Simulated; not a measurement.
All numbers below come from DFT PBE, scalar-relativistic, plane waves, PAW. Cutoff 420 eV, Γ-centred meshes of about 0.25 Å⁻¹ or finer for metals and 0.3 Å⁻¹ for insulators (2π included), Gaussian smearing. No spin polarisation.

This relaxed Y2F3 cell comes from a structure search over trial cells.

```
Y F
1.0
     5.59951    0.00000    0.00000
     0.00000    5.59951    0.00000
     0.00000    0.00000    5.24401
Y F
4 6
Direct
  0.72683 0.27317 0.00000
  0.27317 0.72683 0.00000
  0.27317 0.27317 0.50000
  0.72683 0.72683 0.50000
  0.50000 0.00000 0.75000
  0.50000 0.00000 0.25000
  0.00000 0.50000 0.75000
  0.00000 0.50000 0.25000
  0.00000 0.00000 0.75000
  0.00000 0.00000 0.25000
```

Question: Is this structure dynamically stable?

Answer: As far as tested, yes. The phonons at Γ show no imaginary mode. (Phonon run: 6×6×6 k mesh, Gaussian smearing of 0.10 eV.) After random moves of the atoms it relaxes back. Other q points weren't tested. The optical modes at Γ run from 80 to 330 cm⁻¹. Around Y lie 4 F at 2.38 Å and 2 F at 2.53 Å; around F on a site of symmetry 222 lie 4 Y at 2.38 Å, 2 F at 2.62 Å and 2 F at 2.80 Å; F on a site of symmetry -42m is surrounded by 4 Y at 2.53 Å, 2 F at 2.62 Å and 4 F at 2.80 Å.

Phonons of metals hang on the k mesh and the smearing.

Wall times, where recorded: PBE cell relaxation (10 atoms), 1.9 min on one thread; PBE phonon run, 4.6 min on 3 threads. They ran on Arm Neoverse V2. The times give a sense of scale, and aren't a controlled comparison. The hosts were shared with other jobs. The program was a development build.
